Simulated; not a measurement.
Method: DFT PBE, scalar-relativistic, plane waves, PAW. Settings: cutoff 420 eV, Γ-centred meshes spaced at most about 0.3 Å⁻¹, and about 0.25 Å⁻¹ or finer for metals (2π included), Gaussian smearing. No spin polarisation in the final relaxations.

These are static total energies at zero pressure.

Compare these two cells of Si3Sn2, each relaxed at this level.

A.

```yaml
crystal:
  lattice:
    - [3.52456, 0.00000, 0.00000]
    - [-1.76228, 3.05236, 0.00000]
    - [0.00000, 0.00000, 20.23461]
  atoms:
    - { symbol: Si, position: [0.66667, 0.33333, 0.75000] }
    - { symbol: Si, position: [0.66667, 0.33333, 0.18151] }
    - { symbol: Si, position: [0.66667, 0.33333, 0.31849] }
    - { symbol: Si, position: [0.33333, 0.66667, 0.68151] }
    - { symbol: Si, position: [0.33333, 0.66667, 0.81849] }
    - { symbol: Si, position: [0.33333, 0.66667, 0.25000] }
    - { symbol: Sn, position: [0.66667, 0.33333, 0.93324] }
    - { symbol: Sn, position: [0.66667, 0.33333, 0.56676] }
    - { symbol: Sn, position: [0.33333, 0.66667, 0.06676] }
    - { symbol: Sn, position: [0.33333, 0.66667, 0.43324] }
```

B.

```yaml
crystal:
  lattice:
    - [0.00000, 2.34281, 9.39326]
    - [2.28224, 0.00000, 9.39326]
    - [2.28224, 2.34281, 0.00000]
  atoms:
    - { symbol: Si, position: [0.56801, 0.56801, 0.43199] }
    - { symbol: Si, position: [0.00000, 0.00000, 0.00000] }
    - { symbol: Si, position: [0.43199, 0.43199, 0.56801] }
    - { symbol: Sn, position: [0.81919, 0.81919, 0.18081] }
    - { symbol: Sn, position: [0.18081, 0.18081, 0.81919] }
```

Task: Which form is favoured at zero pressure, and by what margin per atom?

Result: A is lower, by 48 meV/atom. A has space group P6_3/mmc (No. 194), 21.8 Å³/atom and no gap on its mesh; B has space group Fmmm (No. 69), 20.1 Å³/atom and no gap. Counting Si atoms around Sn (those within 1.25 times the shortest such distance or 1.15 times the sum of covalent radii; a plus sign parts nearer from farther groups; the shortest distance is added where it exceeds 1.18 times the sum of covalent radii), A has Sn 3+1 from 3.1 Å and B has Sn 5 from 3.1 Å. The lower one is the more open, so pressure narrows the difference. Even the lower one lies +0.32 eV/atom against the reference forms of the elements (uncorrected), so neither is stable at this level. In A, around Si on a site of symmetry -6m2 lie 6 Si at 2.46 Å, 6 Si at 3.52 Å and 2 Sn at 3.71 Å; Si on a site of symmetry 3m has 3 Si at 2.46 Å, 1 Si at 2.77 Å and 3 Sn at 3.09 Å; Sn is surrounded by 3 Si at 3.09 Å, 9 Sn at 3.38–3.52 Å and 1 Si at 3.71 Å. In B, Si on a site of symmetry mm2 is surrounded by 5 Si at 2.56–2.67 Å, 4 Sn at 3.11–3.16 Å and 4 Si at 3.27 Å; Si on a site of symmetry mmm is surrounded by 8 Si at 2.62–2.67 Å, 4 Si at 3.27 Å and 2 Sn at 3.40 Å; Sn has 4 Si at 3.11–3.16 Å, 8 Sn at 3.27–3.50 Å and 1 Si at 3.40 Å. Both come from invented guesses.

Cells relaxed within their symmetry can be saddle points.

The preference for A probably comes from its silicon network. Both cells separate the elements into silicon slabs three atoms thick and tin double layers, so the main difference is how the atoms pack within and between these layers. In A the central Si has six Si neighbours at 2.46 Å, whereas in B it has eight at 2.62–2.67 Å, stretched well beyond a normal single bond. Silicon has four valence electrons and favours a few short, directional sp³ bonds; spreading them over more contacts weakens each one, and B's denser packing does not make up for the loss.

Neither cell gains much from mixing, as even the shortest Si–Sn contacts are too long for full covalent bonds. The positive energy against the elements fits the known behaviour of silicon and tin, which barely dissolve in each other in the solid because of their size mismatch and the lack of any useful charge transfer. The comparison ranks only two overcoordinated layered packings, and a tetrahedral arrangement of the same composition could well lie lower than both.

Cost: of two of the runs behind this (PBE cell relaxation; inputs of 5 to 10 atoms), the shorter took 5.4 min of wall time and the longer 28 min, on one thread of Intel Xeon at 2.5 GHz (Skylake/Cascade Lake). Launch command: `dft run input.yaml --threads 1 --pin off --max-ram 2560MiB --backend cpu --events-out ev --progress --plain --runs-dir out`. The hosts were shared with other jobs. The program was a development build.
